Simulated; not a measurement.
## Calculated coordination and ¹¹³In quadrupole coupling for Na₂In₂GeSe₆

Cell: a refined structure from the COD, ions relaxed with PBE at fixed cell.

Space group Cc (No. 9); a = 12.7070, b = 8.1157, c = 12.7600 Å, β = 108.70°.

```
site  Wyckoff  site symmetry       x       y       z
 Na1       4a              1  0.2593  0.0770  0.4952
 Na3       4a              1  0.5436  0.1924  0.3238
 In5       4a              1  0.9125  0.0656  0.4869
 In7       4a              1  0.7256  0.0799  0.6820
  Ge       4a              1  0.4713  0.2718  0.7402
Se11       4a              1  0.0545  0.0036  0.6859
Se13       4a              1  0.5508  0.7645  0.4335
Se15       4a              1  0.3492  0.2977  0.3697
Se17       4a              1  0.7432  0.2260  0.5083
Se19       4a              1  0.5099  0.0382  0.6449
Se21       4a              1  0.2751  0.2634  0.6978
```

One atom of each set is listed; the run and its k-mesh use a cell of 22 atoms with edges of 7.54, 7.54, 12.76 Å.

The numbers come from a DFT calculation (PBE, plane waves and PAW (field gradients read without the response of the frozen cores, which leaves them typically 4 to 6 % off), scalar-relativistic, 420 eV cutoff, Γ-centred 4×4×3 k-points, Fermi–Dirac smearing 0.02 eV).

Q(¹¹³In) = 761.0 mb.

Task: Rank these In sites by |C_Q|, smallest first.
A. In7: 4 Se at 2.59–2.65 Å
B. In5: 4 Se at 2.60–2.65 Å

Result: B (95.6 MHz, η = 0.20), A (114 MHz, η = 0.61).

Like point charges on the first shell alone (each adding as 1/d³) would give the same order.

Without spin–orbit coupling (the program notes it for In) the gradients can shift by some per cent, and by up to a factor of two, as the program warns.

Run time: the run behind this (22 atoms in its input) took 29 s of wall time on 4 threads of AMD EPYC 9R45 (Zen 5). Command: `dft run input.yaml --threads 4 --pin off --max-ram 8192MiB --backend cpu --events-out ev --progress --plain --runs-dir out`. The host was shared with other jobs. The program was a development build.
